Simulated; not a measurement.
Theory: DFT PBE, scalar-relativistic, plane waves, PAW. All cells share a 420 eV cutoff and Γ-centred k meshes spaced at most about 0.3 Å⁻¹ (about 0.25 or finer for metals, 2π included). No spin polarisation.

These are static total energies at zero pressure.

Task: Which of these relaxed structures of SbS3 is the lowest in energy?
A.

```
Sb S
1.0
     5.52088    0.00000    0.00000
    -2.76044    4.78122    0.00000
     0.00000    0.00000    3.25798
Sb S
1 3
Direct
  0.00000 0.00000 0.50000
  0.50000 0.00000 0.50000
  0.00000 0.50000 0.50000
  0.50000 0.50000 0.50000
```

B.

```
Sb S
1.0
     0.00000    3.34176    3.34176
     3.34176    0.00000    3.34176
     3.34176    3.34176    0.00000
Sb S
1 3
Direct
  0.00000 0.00000 0.00000
  0.25000 0.25000 0.25000
  0.75000 0.75000 0.75000
  0.50000 0.50000 0.50000
```

C.

```
Sb S
1.0
     5.06015    0.00000    0.00000
     0.00000    5.06015    0.00000
     0.00000    0.00000    5.06015
Sb S
1 3
Direct
  0.00000 0.00000 0.00000
  0.50000 0.00000 0.00000
  0.00000 0.50000 0.00000
  0.00000 0.00000 0.50000
```

D.

```
Sb S
1.0
    -2.75376    2.75376    2.75376
     2.75376   -2.75376    2.75376
     2.75376    2.75376   -2.75376
Sb S
1 3
Direct
  0.00000 0.00000 0.00000
  0.00000 0.50000 0.50000
  0.50000 0.00000 0.50000
  0.50000 0.50000 0.00000
```

E.

```
Sb S
1.0
     4.23172    0.00000    0.00000
     0.00000    4.23172    0.00000
     0.00000    0.00000    4.23172
Sb S
1 3
Direct
  0.00000 0.00000 0.00000
  0.00000 0.50000 0.50000
  0.50000 0.00000 0.50000
  0.50000 0.50000 0.00000
```

Result: D. The next of these, B, lies 299 meV/atom higher. Forms: D Im-3m; B BiF3 (D0_3) type, Fm-3m; A P6/mmm; C ReO3 type, Pm-3m; E Pm-3m. Counting S atoms around Sb (those within 1.25 times the shortest such distance or 1.15 times the sum of covalent radii, 1.27 where that leaves under three; a plus sign parts nearer from farther groups; the shortest distance is added where it exceeds 1.18 times the sum of covalent radii): D has Sb 6; B has Sb 8+6 from 2.9 Å; A has Sb 6; C has Sb 6; E has Sb 12 from 3.0 Å. All come from invented guesses. Even the lowest of the cells shown lies +0.28 eV/atom against the elements.

Spin–orbit coupling, which can matter for Sb, is left out. In Im-3m, Fm-3m, P6/mmm, Pm-3m at 32.4 Å³/atom, Pm-3m at 18.9 Å³/atom an odd number of electrons in the primitive cell allows no gap without spin; a larger cell or a magnetic state could open one. Cells relaxed within their symmetry can be saddle points. Some types were kept out of the candidates beforehand, so the set may lack a known form.
